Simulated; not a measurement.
The calculation used DFT PBE, scalar-relativistic, plane waves, PAW. Settings: cutoff 420 eV, Γ-centred meshes spaced at most about 0.3 Å⁻¹, and about 0.25 Å⁻¹ or finer for metals (2π included), Gaussian smearing. No spin polarisation.

Each guess is relaxed in cell and atoms at zero pressure, on a coarse mesh first where it starts far from rest and then on a converged one. The steps can't lower the symmetry of the start, but it can rise. Energies are static (0 K, no zero-point motion).

Two unrelaxed guesses for CdSb2O2:

A.

Space group P6mm (No. 183). a = 5.421 Å, b = 5.421 Å, c = 4.251 Å, α = 90.00°, β = 90.00°, γ = 120.00°
```
atom  site  symmetry       x       y       z
  Cd    1a       6mm  0.0000  0.0000  0.8632
  Sb    2b       3m. 0.3333  0.6667  0.4787
   O    2b       3m. 0.3333  0.6667  0.1126
```

B.

Space group R-3m:H (No. 166). a = 5.152 Å, b = 5.152 Å, c = 15.624 Å, α = 90.00°, β = 90.00°, γ = 120.00°
```tsv
atom	site	symmetry	x	y	z
Cd	3a	-3m	0.0000	0.0000	0.0000
Sb	6c	3m	0.0000	0.0000	0.3281
O	6c	3m	0.3333	0.6667	0.1043
```

Problem. Where do they end, and which end is lower?

Solution. A ends lower, by 270 meV/atom. A: P6mm at 21.6 Å³/atom → P6/mmm at 22.1 Å³/atom; B: R-3m at 23.9 Å³/atom → R-3m at 46.7 Å³/atom. The shortest distance is 2.05 Å (Sb–O) in the end of A and 1.84 Å (Sb–O) in the end of B. End of A. Conventional cell: a = 5.587 Å, c = 4.096 Å. Cd is surrounded by 6 Sb at 3.23 Å; Sb has 2 O at 2.05 Å, 3 Cd at 3.23 Å and 3 Sb at 3.23 Å; O is surrounded by 2 Sb at 2.05 Å. End of B. Conventional cell: a = 5.618 Å, c = 25.605 Å. Cd is surrounded by 6 Sb at 3.27 Å and 6 O at 3.95 Å; Sb is surrounded by 1 O at 1.84 Å and 3 Cd at 3.27 Å; around O lie 1 Sb at 1.84 Å and 3 Cd at 3.95 Å.

Ends held by symmetry can be saddle points. Neither end is the lowest form computed: that has space group P4/mbm (No. 127) and lies 159 meV/atom below the better end. No dispersion correction is applied, so the spacing and binding between layers, chains or molecules are poorly described (R-3m), and this can change margins and order among such cells. These runs have no spin–orbit coupling, which can matter for Sb. Some structure types and database cells were kept out of the candidates from the start, so a known form may be missing.
